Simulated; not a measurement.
**TiO under strain: ⁴⁹Ti nuclear quadrupole resonance**

Cell: a structure deposited in the COD, relaxed with PBE at fixed cell and then changed (z compressed by 1 %, ions relaxed).

```xyz
10
Lattice="4.6700 -2.0710 0.0000 4.6700 2.0710 0.0000 -1.7636 0.0000 5.5273" Properties=species:S:1:pos:R:3 pbc="T T T"
Ti   -0.8818    0.0000    2.7636
Ti    2.8541    0.0000    0.9621
Ti    4.7223    0.0000    4.5652
Ti    2.0831    0.0000    3.7290
Ti    5.4933    0.0000    1.7983
O     0.9904    0.0000    1.8929
O     6.5860    0.0000    3.6344
O     0.1427    0.0000    4.5976
O     7.4337    0.0000    0.9297
O     4.6700    0.0000    0.0000
```

Atom numbers follow the list; atoms alike are taken as one site, whose name carries the number of the first.

Method: Kohn–Sham DFT, PBE, plane waves and PAW, scalar-relativistic, collinear spin, 420 eV cutoff, Γ-centred 10×10×7 k-points, Fermi–Dirac smearing 0.05 eV. Start moments as typed (μB): 2 on each Ti, none on the rest.

⁴⁹Ti: I = 7/2, Q = 247.0 mb (year-2017 value). Static lattice, zero field.

(1) At which frequencies do the ⁴⁹Ti NQR lines lie?

(2) And for 47Ti (I = 5/2, Q = 302.0 mb) on Ti1?

Answers

(1) For I = 7/2 and η = 0 the lines are |C_Q|/14 times 1, 2 and 3; η shifts the lowest up most. At large η the states mix, and weaker lines appear at sums of the main ones; lines under 5 % of the strongest are left out.

```csv
site,atoms,V_zz (10²¹ V/m²),C_Q (MHz),η,line frequencies (MHz)
Ti1,1,-6.73,-40.2,0.39,"4.11, 5.42, 8.48, 9.52"
Ti2,"2, 3",-2.64,-15.8,0.03,"1.13, 2.26, 3.38"
Ti4,"4, 5",-3.22,-19.2,0.55,"2.41, 2.52, 3.99, 4.93"
```

(2) C_Q scales with Q to -49.1 MHz, with lines at 8.47, 14.3 MHz.

With no gap above 0.1 eV, as in a metal, the gradients converge slowly in k; expect changes of a tenth or more on a denser mesh. Semilocal functionals can leave a metal where correlation in the d or f shell opens a gap in the real compound, and that would change the values at and beside Ti. The start moments die out, and the run ends without spin.

The run behind this (10 atoms in its input) needed 99 s on 4 threads of Intel Xeon 6975P-C (Granite Rapids), with a peak memory of 2.2 GiB. Launch command: `dft run input.yaml --threads 4 --pin off --max-ram 8192MiB --backend cpu --events-out ev --progress --plain --runs-dir out`. The host was shared, so the time is rough. The program was a development build.
